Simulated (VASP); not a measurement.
# N (Im-3m) in VASP: further runs, part 2 of 2

VASP 6.6.1. Earlier steps stand in the parts before.

## (3) Single point, PBE (cell and atoms relaxed from a first guess)

The input, INCAR:

```
PREC = Accurate
ENCUT = 520
EDIFF = 1E-6
ISMEAR = -1
SIGMA = 0.05
LREAL = False
LASPH = True
NELM = 60
ALGO = Normal
ISIF = 2
LWAVE = False
LCHARG = False
GGA = PE
NBANDS = 8
```

The input, KPOINTS:

```
regular mesh
0
Gamma
  16 16 16
```

The input, POSCAR:

```
N
1.0
   -1.2185361238      1.2185361238      1.2185361238
    1.2185361238     -1.2185361238      1.2185361238
    1.2185361238      1.2185361238     -1.2185361238
N
1
Direct
    0.0000000000      0.0000000000      0.0000000000
```

Potentials or basis: VASP PAW PBE potentials, release 64 (N).

Command:

```sh
cat potpaw_PBE.64/N/POTCAR > POTCAR
mpirun -np 1 vasp_std > vasp.out
```

OUTCAR:

```text
PREC = Accurate
   ENCUT = 520
   EDIFF = 1E-6
   ISMEAR = -1
   LREAL = False
   LASPH = True
   NELM = 60
   ISIF = 2
   GGA = PE

 ion  position               nearest neighbor table
   1  0.000  0.000  0.000-

  LATTYP: Found a body centered cubic cell.
 ALAT       =     2.4370722476

  Lattice vectors:

 A1 = (  -1.2185361238,   1.2185361238,   1.2185361238)
 A2 = (   1.2185361238,  -1.2185361238,   1.2185361238)
 A3 = (   1.2185361238,   1.2185361238,  -1.2185361238)

Analysis of symmetry for initial positions (statically):
=====================================================================
 Subroutine PRICEL returns:
 Original cell was already a primitive cell.

 Routine SETGRP: Setting up the symmetry group for a
 body centered cubic supercell.

 Subroutine GETGRP returns: Found 48 space group operations
 (whereof 48 operations were pure point group operations)
 out of a pool of 48 trial point group operations.

The static configuration has the point symmetry O_h .

Analysis of symmetry for dynamics (positions and initial velocities):
=====================================================================
 Subroutine PRICEL returns:
 Original cell was already a primitive cell.

 Routine SETGRP: Setting up the symmetry group for a
 body centered cubic supercell.

 Subroutine GETGRP returns: Found 48 space group operations
 (whereof 48 operations were pure point group operations)
 out of a pool of 48 trial point group operations.

The dynamic configuration has the point symmetry O_h .

 Subroutine INISYM returns: Found 48 space group operations
 (whereof 48 operations are pure point group operations),
 and found     1 'primitive' translations

----------------------------------------------------------------------------------------

                                     Primitive cell

  volume of cell :       7.2373

  direct lattice vectors                    reciprocal lattice vectors
    -1.218536124  1.218536124  1.218536124     0.000000000  0.410328418  0.410328418
     1.218536124 -1.218536124  1.218536124     0.410328418  0.000000000  0.410328418
     1.218536124  1.218536124 -1.218536124     0.410328418  0.410328418  0.000000000

  length of vectors
     2.110566477  2.110566477  2.110566477     0.580292014  0.580292014  0.580292014

  position of ions in fractional coordinates (direct lattice)
     0.000000000  0.000000000  0.000000000

  ion indices of the primitive-cell ions
   primitive index   ion index
                 1           1

----------------------------------------------------------------------------------------

 KPOINTS: regular mesh

Automatic generation of k-mesh.
 Grid dimensions read from file:
 generate k-points for:   16   16   16

 Generating k-lattice:

  Cartesian coordinates                     Fractional coordinates (reciprocal lattice)
     0.000000000  0.025645526  0.025645526     0.062500000  0.000000000  0.000000000
     0.025645526  0.000000000  0.025645526     0.000000000  0.062500000  0.000000000
     0.025645526  0.025645526  0.000000000     0.000000000  0.000000000  0.062500000

  Length of vectors
     0.036268251  0.036268251  0.036268251

  Shift w.r.t. Gamma in fractional coordinates (k-lattice)
     0.000000000  0.000000000  0.000000000

 Subroutine IBZKPT returns following result:
 ===========================================

 Found    145 irreducible k-points:

 Following reciprocal coordinates:
            Coordinates               Weight
  0.000000  0.000000  0.000000      1.000000
  0.062500  0.000000  0.000000     12.000000
  0.125000  0.000000  0.000000     12.000000
  0.187500  0.000000  0.000000     12.000000
  0.250000  0.000000  0.000000     12.000000
  0.312500  0.000000  0.000000     12.000000
[... 16 lines left out ...]
  0.187500  0.187500  0.000000     24.000000
  0.250000  0.187500  0.000000     48.000000
 [... further k-points ...]
   k-points           NKPTS =    145   k-points in BZ     NKDIM =    145   number of bands    NBANDS=      8
   number of dos      NEDOS =    301   number of ions     NIONS =      1
   total plane-waves  NPLWV =   4096
   dimension x,y,z NGX =    16 NGY =   16 NGZ =   16
   dimension x,y,z NGXF=    32 NGYF=   32 NGZF=   32
   ions per type =               1
   NGX,Y,Z   is equivalent  to a cutoff of  12.60, 12.60, 12.60 a.u.
   NGXF,Y,Z  is equivalent  to a cutoff of  25.21, 25.21, 25.21 a.u.
 SYSTEM =  unknown system
   PREC   = accura    normal or accurate (medium, high low for compatibility)
   ISTART =      0    job   : 0-new  1-cont  2-samecut
   ICHARG =      2    charge: 1-file 2-atom 10-const
   ISPIN  =      1    spin polarized calculation?
   LNONCOLLINEAR =      F non collinear calculations
   LSORBIT =      F    spin-orbit coupling
   LASPH  =      T    aspherical Exc in radial PAW
   ENCUT  =  520.0 eV  38.22 Ry    6.18 a.u.   3.92  3.92  3.92*2*pi/ulx,y,z
   NELM   =     60;   NELMIN=  2; NELMDL= -5     # of ELM steps
   EDIFF  = 0.1E-05   stopping-criterion for ELM
   LREAL  =      F    real-space projection
   EDIFFG = 0.1E-04   stopping-criterion for IOM
   NSW    =      0    number of steps for IOM
   IBRION =     -1    ionic relax: 0-MD 1-quasi-New 2-CG
   NFREE  =      0    steps in history (QN), initial steepest desc. (CG)
   ISIF   =      2    stress and relaxation
   ISYM   =      2    0-nonsym 1-usesym 2-fastsym
   POTIM  = 0.5000    time-step for ionic-motion
   TEBEG  =    0.0;   TEEND  =   0.0 temperature during run
   PSTRESS=    0.0 pullay stress
   NELECT =       5.0000    total number of electrons
   NUPDOWN=      -1.0000    fix difference up-down
   EMIN   =  10.00;   EMAX   =-10.00  energy-range for DOS
   EFERMI =   0.00;   METHOD = LEGACY
   ISMEAR =    -1;   SIGMA  =   0.05  broadening in eV -4-tet -1-fermi 0-gaus
   EFERMI_NEDOS =   21; number of points for ismear=-14 and -15
   IALGO  =     38    algorithm
   IMIX   =      4    mixing-type and parameters
     AMIX     =   0.40;   BMIX     =  1.00
     AMIX_MAG =   1.60;   BMIX_MAG =  1.00
  volume/ion in A,a.u.               =       7.24        48.84
  Fermi-wavevector in a.u.,A,eV,Ry     =   1.447237  2.734882 28.497347  2.094496
  Thomas-Fermi vector in A             =   2.565215
   LORBIT       =      0    0 simple, 1 ext, 2 COOP (PROOUT), +10 PAW based schemes
   GGA     = PE    functional components
   LHFCALC =     F    Hartree Fock is set to
   AEXX    =    0.0000 exact exchange contribution
   IVDW    =     0    specifies the selected vdW correction
   LEPSILON=     F    determine dielectric tensor
   LRPA    =     F    only Hartree local field effects (RPA)
 non-spin polarized calculation
  energy-cutoff  :      520.00
  volume of cell :        7.24
 maximum number of plane-waves:       208
   NGX =  7   NGY =  7   NGZ =  7

 number of electron       5.0000001 magnetization

 Free energy of the ion-electron system (eV)
  ---------------------------------------------------
  ext. energy  EPLUGINS =         0.00000000
  ---------------------------------------------------
  free energy    TOTEN  =        -4.06761560 eV

  energy without entropy =       -4.06343433  energy(sigma->0) =       -4.06552496

 E-fermi :   5.7532     XC(G=0): -12.8366

 val. band max:        5.7129021870   @ k =  -0.4375   0.4375   0.1875
 cond. band min:       5.7664389287   @ k =  -0.3125   0.3125   0.2500
 fundamental gap:      0.0535367417
 Fermi energy:         5.7531590245

 k-point     1 :       0.0000    0.0000    0.0000
  band No.  band energies     occupation
      1     -14.6470      2.00000
      2      10.2133      0.00000
      3      10.2133      0.00000
      4      10.2133      0.00000
      5      30.7475      0.00000
      6      39.9171      0.00000
      7      39.9171      0.00000
      8      39.9171      0.00000

 k-point     2 :       0.0625    0.0000    0.0000
  band No.  band energies     occupation
      1     -14.4908      2.00000
      2       9.8527      0.00000
      3      10.0710      0.00000
      4      10.1891      0.00000
      5      30.8883      0.00000
      6      38.6774      0.00000
      7      38.8456      0.00000
      8      40.3845      0.00000
[... 221 lines left out ...]
 k-point    23 :       0.1875    0.1875    0.0000
  band No.  band energies     occupation
      1     -10.5901      2.00000
      2       3.6197      2.00000
      3       6.7538      0.00000
      4       9.1128      0.00000
      5      29.8399      0.00000
      6      30.3432      0.00000
      7      33.7148      0.00000
      8      41.7290      0.00000

 k-point    24 :       0.2500    0.1875    0.0000
  band No.  band energies     occupation
      1      -9.2134      2.00000
      2       2.0304      2.00000
      3       5.6555      1.75152
      4       8.8848      0.00000
      5      28.9199      0.00000
      6      30.2631      0.00000
      7      33.7609      0.00000
      8      42.4840      0.00000

 [... further k-points ...]
[... 5 lines left out ...]
  --------------------------------------------------------------------------------------
  -------------------------------------------------------------------------------------
  Total       -0.0121799     -0.0121799     -0.0121799     -0.0000000     -0.0000000      0.0000000
  in kB       -2.6963721     -2.6963721     -2.6963721     -0.0000000     -0.0000000      0.0000000
  external PRESSURE =      -2.6963721 kB  Pullay stress =       0.0000000 kB

 VOLUME and BASIS-vectors are now :
 -----------------------------------------------------------------------------
  energy-cutoff  :      520.00
  volume of cell :        7.24
      direct lattice vectors                 reciprocal lattice vectors
    -1.218536124  1.218536124  1.218536124     0.000000000  0.410328418  0.410328418
     1.218536124 -1.218536124  1.218536124     0.410328418  0.000000000  0.410328418
     1.218536124  1.218536124 -1.218536124     0.410328418  0.410328418  0.000000000

 POSITION                                       TOTAL-FORCE (eV/Angst)
 -----------------------------------------------------------------------------------
      0.00000      0.00000      0.00000         0.000000     -0.000000      0.000000
 -----------------------------------------------------------------------------------
    total drift:                                0.000000      0.000000      0.000000

  FREE ENERGIE OF THE ION-ELECTRON SYSTEM (eV)
  ---------------------------------------------------
  free  energy   TOTEN  =        -4.0676155984 eV

  energy  without entropy=       -4.0634343283  energy(sigma->0) =       -4.06552496
```

stdout:

```text
POSCAR found type information on POSCAR N
 POSCAR found :  1 types and       1 ions
 scaLAPACK will be used
 LDA part: xc-table for (Slater+PW92), standard interpolation
 POSCAR, INCAR and KPOINTS ok, starting setup
 FFT: planning ... GRIDC
 FFT: planning ... GRID_SOFT
 FFT: planning ... GRID
 WAVECAR not read
 entering main loop
```

Run time: 4 s. Hardware: 1 thread of Intel Xeon 6975P-C (Granite Rapids), shared host; peak memory 0.1 GiB.

What came out:

- Free energy: -4.0676 eV
- Pressure: -0.3 GPa
- Band gap on the k mesh: none (metal or under the smearing width)

## (4) Relaxation of cell and atoms, PBE (cell and atoms relaxed from a first guess)

The input, INCAR:

```
ALGO = Normal ; EDIFF = 1E-6
EDIFFG = -0.005 ; ENCUT = 600
GGA = PE ; IBRION = 2
ISIF = 3 ; ISMEAR = -1
LASPH = T ; LCHARG = F
LREAL = F ; LWAVE = F
NELM = 60 ; NSW = 100
PREC = Accurate ; SIGMA = 0.05
```

The input, KPOINTS:

```
k-points
0
Gamma
  16 16 16
```

The input, POSCAR:

```
N
1.0
   -1.4062500000      1.4062500000      1.4062500000
    1.4062500000     -1.4062500000      1.4062500000
    1.4062500000      1.4062500000     -1.4062500000
N
1
Direct
    0.0000000000      0.0000000000      0.0000000000
```

Command:

```sh
cat potpaw_PBE.64/N/POTCAR > POTCAR
mpirun -np 1 vasp_std > vasp.out
```

Wall time 20 s (1 thread of Intel Xeon 6975P-C (Granite Rapids), shared host); peak memory 0.11 GiB.

The run converged. Its results:

- Free energy: -4.0807 eV
- Relaxed volume: 7.23 Å³/atom
- Relaxed cell: a = 2.110 Å, b = 2.110 Å, c = 2.110 Å, α = 109.47°, β = 109.47°, γ = 109.47°
- Space group after relaxing (to 0.05 Å): Im-3m (No. 229)
- Energy gained by relaxing: 590.8 meV/atom
- Ionic steps: 6
- Pressure after relaxing: 0.0 GPa
- Band gap on the k mesh: none (metal or under the smearing width)

The path:
| step | energy change (eV) | largest force (eV/Å) | pressure (GPa) | volume (Å³) |
| --- | --- | --- | --- | --- |
| 1 | 0.0000 | 0.0000 | -32.93 | 11.12 |
| 2 | -0.5631 | 0.0000 | -13.62 | 7.83 |
| 3 | -0.5907 | 0.0000 | -0.68 | 7.25 |
| 4 | -0.5906 | 0.0000 | 1.16 | 7.19 |
| 5 | -0.5907 | 0.0000 | -0.42 | 7.24 |
| 6 | -0.5908 | 0.0000 | 0.00 | 7.23 |

Final structure:
```cif
data_structure
_symmetry_space_group_name_H-M 'P 1'
_symmetry_Int_Tables_number 1
_cell_length_a 2.1097
_cell_length_b 2.1097
_cell_length_c 2.1097
_cell_angle_alpha 109.471
_cell_angle_beta 109.471
_cell_angle_gamma 109.471
_cell_volume 7.23
loop_
_atom_site_label
_atom_site_type_symbol
_atom_site_fract_x
_atom_site_fract_y
_atom_site_fract_z
_atom_site_occupancy
N1 N 0.00000 0.00000 0.00000 1
```

Levels at points of the mesh, in eV from the Fermi level:
| k point | band 1 | band 2 | band 3 | band 4 | band 5 | band 6 |
| --- | --- | --- | --- | --- | --- | --- |
| (0.00, 0.00, 0.00) | -20.42 | 4.47 | 4.47 | 4.47 | 25.03 | 34.17 |
| (0.50, 0.00, 0.00) | -12.78 | -8.08 | 1.40 | 3.78 | 19.88 | 24.53 |
| (0.50, 0.50, 0.50) | -7.77 | -2.74 | -2.74 | -2.74 | 14.39 | 14.39 |

Caveat: the volume moved by over 15 % at a fixed basis, so the end points are rough.

## (5) The runs side by side

| task | cell | cutoff (eV) | gap on the mesh (eV) | pressure (GPa) |
| --- | --- | --- | --- | --- |
| single point | as given | 520 | none | -0.3 |
| single point | cell and atoms relaxed from a first guess | 520 | none | -0.3 |
| relaxation of cell and atoms | relaxed from: cell and atoms relaxed from a first guess | 600 | none | 0.0 |

Alike in all rows: level PBE; potentials or basis VASP PAW PBE potentials, release 64 (N); no spin polarisation; k mesh 16 × 16 × 16; smearing fermi-dirac 0.05 eV.

Caveats: the volume moved by over 15 % at a fixed basis, so the end points are rough (some runs).

Absolute energies hang on the potentials; compare differences alone.
